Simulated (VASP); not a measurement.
# PbTe: core levels, initial state

PbTe, Fm-3m (no. 225), 2 atoms in the cell. PBE, core levels, initial state; PAW potentials Pb_d, Te (PBE set).

## Input

INCAR:
```
SYSTEM = TePb
GGA = PE
PREC = Accurate
ENCUT = 600
EDIFF = 1E-8
LREAL = .False.
LASPH = .True.
ALGO = Normal
NELM = 120
LWAVE = .False.
LCHARG = .False.
ISMEAR = 0
SIGMA = 0.02
ICORELEVEL = 1
KPAR = 2
```

KPOINTS:
```
Automatic mesh
0
Gamma
  10 10 10
  0 0 0
```

POSCAR:
```
TePb
1.0
    0.0000000000      3.2310000000      3.2310000000
    3.2310000000      0.0000000000      3.2310000000
    3.2310000000      3.2310000000      0.0000000000
Pb Te
1 1
Direct
    0.0000000000      0.0000000000      0.0000000000
    0.5000000000      0.5000000000      0.5000000000
```

Commands:
```
cat potpaw_PBE.64/Pb_d/POTCAR potpaw_PBE.64/Te/POTCAR > POTCAR
mpirun -np 2 vasp_std > vasp.out
```

## Result

Core levels:

| Atoms | Below the reference (eV) | Shift (eV) |
|---|---|---|
| Pb1 | 128.38 | 0.00 |
| Te1 | 554.15 | 0.00 |

Levels are counted from the valence top; shells: Pb 4f, Te 3d.

Limits: Levels are depths of Pb 4f, Te 3d below the valence top.

VASP 6.6.1 took 26 s on 2 cores (AMD EPYC 9R45 (Zen 5)), a shared host.
